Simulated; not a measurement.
Question: Write an input for a single-point calculation of Zr3Al with PBEsol (scalar-relativistic), a cutoff of 420 eV (density cutoff 4 times that), a Γ-centred 8×8×8 mesh and Gaussian smearing of 0.05 eV, without spin polarisation. Forces, stress and eigenvalues are wanted. The structure:
```
CELL_PARAMETERS angstrom
4.4062896962 0.0000000000 0.0000000000
0.0000000000 4.4062896962 0.0000000000
0.0000000000 0.0000000000 4.4062896962
ATOMIC_POSITIONS crystal
Zr 0.0000000000 0.5000000000 0.5000000000
Zr 0.5000000000 0.5000000000 0.0000000000
Zr 0.5000000000 0.0000000000 0.5000000000
Al 0.0000000000 0.0000000000 0.0000000000
```

Answer: 
```yaml
crystal:
  lattice:
    - [4.4062896962, 0.0, 0.0]
    - [0.0, 4.4062896962, 0.0]
    - [0.0, 0.0, 4.4062896962]
  atoms:
    - { symbol: Zr, position: [0.0, 0.5, 0.5] }
    - { symbol: Zr, position: [0.5, 0.5, 0.0] }
    - { symbol: Zr, position: [0.5, 0.0, 0.5] }
    - { symbol: Al, position: [0.0, 0.0, 0.0] }
basis:
  ecutwfc: 420
  ecutrho_ratio: 4
kpoints:
  mp_grid: { grid: [8, 8, 8] }
hamiltonian:
  xc: pbesol
scf:
  occupations: { method: gaussian, width: 0.05 }
output:
  forces: true
  stress: true
  eigenvalues: true
```

Run as written, it has 39 valence electrons, 1743 plane waves at Γ, 48 symmetry operations and 35 irreducible k-points; it took 6 SCF iterations in all. It took about 7 core-seconds on a shared host.

The start was a prototype's sites filled with these elements; the Crystallography Open Database holds the compound in this structure.
